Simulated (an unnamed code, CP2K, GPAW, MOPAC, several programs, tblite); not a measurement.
**What each method gives for InGaN₂ (ordering on zincblende)**

InGaN₂, ordered on the zincblende lattice (P-4m2) with 4 atoms a cell, relaxed with r2SCAN in the unnamed code, was computed with several methods. Space group P-4m2 (No. 115), tetragonal; conventional cell a = 3.340 Å, c = 4.792 Å, 13.36 Å³ an atom. Ga has 4 N at 1.97 Å; N has 2 Ga at 1.97 Å and 2 In at 2.14 Å; In has 4 N at 2.14 Å. Note: simulated data, non-magnetic, for a generated structure that need not be the stable one.

```
CELL_PARAMETERS angstrom
3.34001 0.00000 0.00000
0.00000 3.34001 0.00000
0.00000 0.00000 4.79178
ATOMIC_POSITIONS crystal
Ga 0.00000 0.00000 0.00000
N 0.00000 0.50000 0.21988
In 0.50000 0.50000 0.50000
N 0.50000 0.00000 0.78012
```

Gaps and times are for a single point on this cell; volume and bulk modulus come from each method's own relaxation or energy curve at fixed shape, which is too stiff where a cell has free coordinates or axes. Times are rough, from shared hosts (Arm Neoverse V1), and each method has its own mesh and cell size. A double dagger marks a value from a curve with shape and coordinates held. PM6 (MOPAC), PM7 (MOPAC), GFN2-xTB (tblite) treat a cluster of cells at its zone centre, which samples few k points: where these miss a band edge, the gap comes out too large for that reason alone. Gaps from k meshes are read at a limited set of points (mesh, symmetry points, PBE's band edges), so each method's own least gap may be somewhat smaller. xTB and the PM methods were fitted mostly to molecules, and can miss a solid's gap by electronvolts. Minimal bases can be far off for gaps. GLLB-SC's gap includes the derivative discontinuity. d marks a direct gap, i an indirect one (no mark: not told apart), a dash a value that wasn't computed or didn't pass its checks.

```tsv
method	kind	gap (eV)	own volume (Å³/atom)	bulk modulus (GPa)	atoms computed	processor time
light PBE (260 eV and a coarse mesh)	light plane-wave	0.21 d	–	–	4	1.6 s
PM7 (MOPAC)	semi-empirical	6.52	–	–	72	–
PM6 (MOPAC)	semi-empirical	6.31	–	–	72	–
GFN2-xTB (tblite)	tight binding	1.00	12.35‡	121‡	72	–
PBE	semilocal	0.32 d	13.79	143‡	4	8.9 s
PBE/SZV (CP2K)	small basis	0.41 d	–	–	4	–
GLLB-SC (GPAW)	model potential	0.76	–	–	4	–
PBE/single zeta (GPAW)	small basis	0.49 d	–	–	4	–
r2SCAN	semilocal	0.64 d	13.36	165‡	4	24 s
PBE/DZVP (CP2K)	small basis	0.33 d	–	–	4	–
```

Against r2SCAN (0.64 eV) and with closed or daggered gaps left aside, the nearest gap at the points sampled is that of GLLB-SC (GPAW) (+0.12 eV) and the farthest that of PM7 (MOPAC) (+5.88 eV). r2SCAN is only a yardstick of convenience: semilocal gaps usually lie below measured ones, which GLLB-SC and hybrids aim to mend.

Volumes against r2SCAN's: PBE +3.2 %.

Runs without a result: GFN1-xTB (tblite) (single point).

Spin-orbit coupling is left out, which matters wherever the heavy atoms make up the band edges.
